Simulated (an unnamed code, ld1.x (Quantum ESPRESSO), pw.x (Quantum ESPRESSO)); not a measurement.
# Equation-of-state test of one RRKJ potential (tungsten)

- Element: W (Z = 74)
- Generator: ld1.x (Quantum ESPRESSO) 7.5
- Type: norm-conserving RRKJ (Kleinman–Bylander form)
- Functional: LDA (PW92)
- Relativity: scalar-relativistic
- Frozen core: [Xe] 4f14
- Valence charge: 6
- Reference configuration: 5d4 6s1.5 6p0 (charge +0.5)
- Partial waves: 6p (bound, empty): rc 5.46 bohr; 5d (bound): rc 1.75 bohr; 5f channel at -0.15 Ry: rc 3.20 bohr; 6s (bound): rc 2.05 bohr
- Local potential: the s channel
- Core correction: none

Atomic tests: cutoffs needed: 30 Ry and 55 Ry (the cutoffs (Ry, on a coarse ladder) from which the occupation-weighted sum of valence levels, in a spherical-Bessel basis at the reference potential, stays within 10 and 1 mRy of its value at 400 Ry); ghost test: no extra level below or beside the all-electron valence levels (p, d, f, s tested) (spherical-Bessel basis up to 400 Ry, 20 bohr box); largest excitation error: +57 meV (all-electron minus pseudo) for 5d2 6s0 6p0, out of 7 test configurations.

Crystal test: diamond W in pw.x 7.5, no spin, 8³ k-points, Fermi–Dirac smearing 0.01 Ry, cutoffs 70/280 Ry. The reference is all-electron LAPW (unnamed code) with the same functional, mesh and smearing; V0 and B0 come from Birch–Murnaghan fits to the pressures at five volumes. Errors are pseudo minus all-electron; Δ is the rms difference of the E(V) curves that follow from these fits, minima aligned, over ±6 % about the mean V0. Mesh and smearing are coarse, so the numbers serve the comparison and aren't converged zero-temperature values; the lattice is a test structure that the element need not adopt.

| V (Å³/atom) | P all-electron (GPa) | P pseudo (GPa) |
| --- | --- | --- |
| 22.158 | 7.63 | 4.29 |
| 22.741 | 3.57 | 1.06 |
| 23.324 | -0.02 | -1.86 |
| 23.907 | -3.21 | -4.51 |
| 24.490 | -6.04 | -6.90 |

All-electron: a0 = 5.714 Å (V0 = 23.32 Å³/atom), B0 = 135.4 GPa.

Pseudopotential: mean pressure error (GPa): -1.97; a0 (Å): 5.683; a0 error (%): -0.54; B0 error (%): -13.8; Δ (meV/atom): 11.1. The largest radius (5.46 bohr) exceeds half the bond length (2.34 bohr), so the spheres overlap, which is one possible source of error among others. This is a poor potential for the solid.

Q: At the middle volume, how do free energy and pressure move when the wave cutoff is lowered (ecutrho kept at four times it)?

A:

| cutoff (Ry) | shift of F (meV/atom) | shift of P (GPa) |
| --- | --- | --- |
| 32 | +98.0 | -0.32 |
| 42 | +63.1 | -0.89 |
| 56 | +3.6 | -0.24 |

The run at the middle volume (29 k-points, 8 iterations) took about 19 s on one core of a shared host (Neoverse-V2, 96 threads, 742 GiB, load 16).
